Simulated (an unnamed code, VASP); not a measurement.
## Two plane-wave programs on GaAs

```xyz
2
Lattice="5.4563 0.0000 0.0000 0.0000 2.4543 2.0772 0.0000 -2.4543 2.0772" Properties=species:S:1:pos:R:3 pbc="T T T"
Ga    0.0000    0.0000    0.5733
As    0.0000    0.0000    2.8843
```

The cell was built by a generator and needn't be a form met in nature.

Alike in both runs: task single point; functional PBE; k mesh 5 × 8 × 8; occupations fermi-dirac, width 0.05 eV; no spin polarisation.

```csv
,VASP,unnamed code
version,VASP 6.6.1,unnamed code
potentials or method,"VASP PAW PBE potentials, release 64 (Ga_d, As)",unnamed-code PAW
plane-wave cutoff (eV),520,420
valence electrons in the cell,18,28
```

|  | VASP | unnamed code | unnamed code less VASP |
| --- | --- | --- | --- |
| gap on the k mesh at the Fermi level (eV) | none | none | - |
| rms of the force components (eV/Å) | 7.284 | 7.140 | -0.1437 |

Atom by atom the forces differ by 0.144 eV/Å (rms over components). A gap of «none» marks a metal or a gap that the smearing closes. The two sets of potentials don't hold the same shells in valence.

Caveats: forces of over 1 eV/Å show positions far from the minimum, so gaps and moduli don't describe the material at rest.

Cost of the runs:

- unnamed code: 4.6 s of wall time on 1 thread of an Intel Xeon at 2.3 GHz, started by `dft run input.yaml --threads 1 --pin off --max-ram 3584MiB --backend cpu --events-out ev --progress --plain --runs-dir out`.

Each run was timed once on a host shared with other jobs, which can slow it. A run may also have computed things that aren't shown. The unnamed code was a development build.
